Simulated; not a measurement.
## AlBW, a strained cell with displaced atoms

```
W Al B
1.0
     3.21148    0.02715    0.02830
     1.54678   -7.01980    0.07310
    -0.02742    0.02630   -3.13151
W Al B
2 2 2
Direct
  0.90798 0.18077 0.74607
  0.09236 0.82309 0.25154
  0.30264 0.40123 0.25312
  0.69654 0.60106 0.74509
  0.46832 0.07497 0.25868
  0.53535 0.93356 0.75826
```

The numbers come from plane-wave PAW DFT: r2SCAN, collinear spin, 500 eV, 6×3×6 (shifted by 0.5, 0, 0 steps) k points, methfessel-paxton occupations (width 0.2495 eV). Nothing was relaxed.

The state carries no moments; the state need not be the lowest.

Formation energy: -0.31 eV an atom against the elements' usual phases (free molecules for gases, crystals otherwise, with no correction for O₂ or N₂), so it is bound against them; other compounds may still compete. Relaxing would lower it.
Forces: The largest is on B5: 0.61 eV/Å, components (-0.21, 0.46, 0.33). It makes 30° with the line to a nearest neighbour, B6 at 1.84 Å, pointing towards it.
Charges: Bader charges in e: Al +1.37, B -0.98, W -0.39. In the mean Al gives up most and B takes most.
Stress: The pressure is -4.9 GPa (compression positive), so with the atoms held at these fractions the cell would first shrink. The principal stresses -9.3, -7.3, 1.9 GPa differ, so its shape would change too.
At the Fermi level: It is a metal, with about 0.7 states/eV a cell as the mean within 0.25 eV of the Fermi level, mostly W d (76 %).

Origin: a strained cell with displaced atoms, so it need not be a known compound. Caveats: the input typed no starting moments; the k mesh is coarse if the cell is a metal; wide smearing.

The run behind this (6 atoms in its input) took 2 min (wall time) on one thread (processor not recorded). The program was a development build.
